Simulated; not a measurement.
**Response of EuN to small distortions**

```
Eu N
1.0
     0.00000    2.69426    2.69426
     2.69426    0.00000    2.69426
     2.69426    2.69426    0.00000
Eu N
1 1
Cartesian
  0.0000 0.0000 0.0000
  1.3471 1.3471 1.3471
```

Atom numbers follow the list: Eu1, N2.

The structure comes from a relaxation in the same program, started in the zincblende type, and has space group F-43m. Whether it is a known phase or the ground state wasn't checked.

Where the f shell is localised, expect the real compound to differ from this run without U.

The magnetic state is the one reached from the start moments; no search over orders was made, so it needn't be the ground state.

No spin–orbit coupling, which matters for the heavy atoms here.

All numbers below come from an electronic-structure code, DFT, PBE, PAW with the program's default frozen-core files, scalar-relativistic.

Numerical set-up: a Γ-centred 12×12×12 k mesh, Fermi–Dirac smearing of 0.08 eV, cutoff 420 eV, spin-polarised from start moments Eu1 7 μB.

The unchanged cell is at 0.00 GPa, so energy changes include a term −P ΔV where the volume moves.

In a metal, stresses and small energies carry noise from the k mesh.

x, y and z are the Cartesian axes of the cell as listed; fractional coordinates follow a strain, and an engineering shear is twice the off-diagonal strain component.

(1) With this change (equal xy, yz and zx engineering shear strains of -1.5 %), what becomes of the energy and stress and forces and moment?

(2) With this change (x and y strained by +2 %, z held), what becomes of the energy and stress and moment?

(3) With this change (atom 2 (N) moved by (0.0566, 0.0566, 0.0000) Å), what becomes of the energy and stress and forces and moment?

(4) What force constant does this one finite step give for N2 along its displacement (all its periodic images move with it)?

Results:

(1) Energy change +2.3 meV/atom; stress change (xx, yy, zz, yz, xz, xy) 0.05, 0.05, 0.05, 0.83, 0.83, 0.83 GPa, compression positive; change of the force on Eu1 (-0.081, -0.081, -0.081) eV/Å; moment 6.00 → 6.00 μB.

(2) Energy change +8.1 meV/atom; stress change (xx, yy, zz, yz, xz, xy) -3.16, -3.16, -2.82, 0.00, 0.00, 0.00 GPa, compression positive; moment 6.00 → 6.00 μB.

(3) Energy change +9.5 meV/atom; stress change (xx, yy, zz, yz, xz, xy) 0.17, 0.17, 0.33, -1.18, -1.18, 0.11 GPa, compression positive; change of the force on N2 (-0.337, -0.337, 0.048) eV/Å; moment 6.00 → 6.00 μB.

(4) k = −ΔF·u/|u|² = 5.96 eV/Å², so the force pulls the atom back.

Time and hardware: 4 timed runs behind this (inputs of 2 atoms) needed 32 to 94 s of wall time each, on one thread (processor not recorded). Launch command: `dft run input.yaml --threads 1 --pin off --max-ram 3072MiB --backend cpu --events-out ev --progress --plain --runs-dir out`. The program was a development build.
